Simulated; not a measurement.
Ta5Ti3: competing structures

Level of theory: DFT PBE, scalar-relativistic, plane waves, PAW. Settings: cutoff 420 eV, Γ-centred meshes spaced at most about 0.3 Å⁻¹, and about 0.25 Å⁻¹ or finer for metals (2π included), Gaussian smearing. No spin polarisation.

Formation energies are uncorrected and refer to the elements' standard structures at the same level.

All energies are static (0 K, no zero-point motion). Larger cells and other orderings weren't all tried, so the list isn't exhaustive. For metals, differences of a few meV/atom aren't resolved. Spin–orbit coupling, which can matter for Ta, is left out.

Invented guesses were relaxed alike, and ends that match in structure were merged. ΔE counts from the first row. Coordination counts all near atoms (those within 1.25 times the shortest distance at each site; a plus sign parts nearer from farther groups). The ends were matched against large subsets of the Crystallography Open Database and the Materials Project, so a missing match doesn't prove that a structure is unreported.

| # | reached from | type and space group | atoms | Å³/atom | coordination | ΔE (meV/atom) | gap on mesh (eV) | in databases |
| --- | --- | --- | --- | --- | --- | --- | --- | --- |
| 1 | a cell proposed by chemical analogy | Cmmm (No. 65) | 8 | 17.9 | Ta 8+6, Ti 8+6 | 0 | 0.00 | no match |
| 2 | a cell proposed by chemical analogy | P4/mmm (No. 123) | 8 | 17.9 | Ta 8+6, Ti 8+6 | 4 | 0.00 | no match |
| 3 | a cell proposed by chemical analogy | Im-3m (No. 229) | 8 | 17.8 | Ta 8+6, Ti 8+6 | 27 | 0.00 | no match |
| 4 | Ti3Pd5 type (P4/mmm) | P4/mmm (No. 123) | 8 | 17.8 | Ta 8+6, Ti 8+6 | 34 | 0.00 | no match |
| 5 | Zn5Pd3 type (P4/mmm) | P4/mmm (No. 123) | 8 | 17.8 | Ta 8+6, Ti 8+6 | 35 | 0.00 | no match |
| 6 | Ti3Al5 type (P4/mmm) | P4/mmm (No. 123) | 8 | 18.1 | Ta 12, Ti 12 | 82 | 0.00 | no match |

The first two are tied within the noise. The first: Space group Cmmm (No. 65), orthorhombic, a = 3.324 Å, b = 4.635 Å, c = 18.600 Å. Around Ti on a site of symmetry mmm lie 8 Ti at 2.83–2.85 Å and 6 Ti at 3.25–3.32 Å; around Ti on a site of symmetry mm2 lie 6 Ti at 2.83–2.85 Å, 2 Ta at 2.84 Å, 4 Ti at 3.25–3.32 Å and 2 Ta at 3.27 Å; Ta on a site of symmetry mm2 is surrounded by 2 Ti at 2.84 Å, 6 Ta at 2.85–2.88 Å, 2 Ti at 3.27 Å and 4 Ta at 3.30–3.32 Å; around Ta on a second site of symmetry mm2 lie 8 Ta at 2.85–2.89 Å and 6 Ta at 3.30–3.32 Å; Ta on a site of symmetry mmm has 8 Ta at 2.85–2.89 Å and 6 Ta at 3.31–3.32 Å. Its energy over the elements is +0.05 eV/atom. A positive value: parting into the elements would lower its energy. An observed structure of this formula, if there is one, may be missing.

```cif
data_structure
_symmetry_space_group_name_H-M 'Cmmm'
_symmetry_Int_Tables_number 65
_cell_length_a 3.3244
_cell_length_b 4.6352
_cell_length_c 18.5999
_cell_angle_alpha 90.000
_cell_angle_beta 90.000
_cell_angle_gamma 90.000
_cell_volume 286.61
loop_
_atom_site_label
_atom_site_type_symbol
_atom_site_symmetry_multiplicity
_atom_site_Wyckoff_symbol
_atom_site_fract_x
_atom_site_fract_y
_atom_site_fract_z
_atom_site_occupancy
Ti1 Ti 2 d 0.00000 0.00000 0.50000 1
Ti2 Ti 4 l 0.50000 0.00000 0.62283 1
Ta1 Ta 4 k 0.00000 0.00000 0.74655 1
Ta2 Ta 4 l 0.50000 0.00000 0.12688 1
Ta3 Ta 2 a 0.00000 0.00000 0.00000 1
```

The second: Space group P4/mmm (No. 123), tetragonal, a = 3.305 Å, c = 13.125 Å. Ti on a site of symmetry 4mm is surrounded by 4 Ta at 2.84 Å, 4 Ti at 2.85 Å, 1 Ta at 3.25 Å and 5 Ti at 3.26–3.30 Å; Ti on a site of symmetry 4/mmm has 8 Ti at 2.85 Å, 2 Ta at 3.24 Å and 4 Ti at 3.30 Å; Ta on a site of symmetry 4mm is surrounded by 4 Ti at 2.84 Å, 4 Ta at 2.86 Å, 1 Ti at 3.24 Å and 5 Ta at 3.30–3.33 Å; Ta on a site of symmetry 4/mmm has 8 Ta at 2.88 Å and 6 Ta at 3.30–3.33 Å; 1 more site not described. Counting all near atoms, the first and the second both have Ta 8+6, Ti 8+6. Cells relaxed within their symmetry can be saddle points.
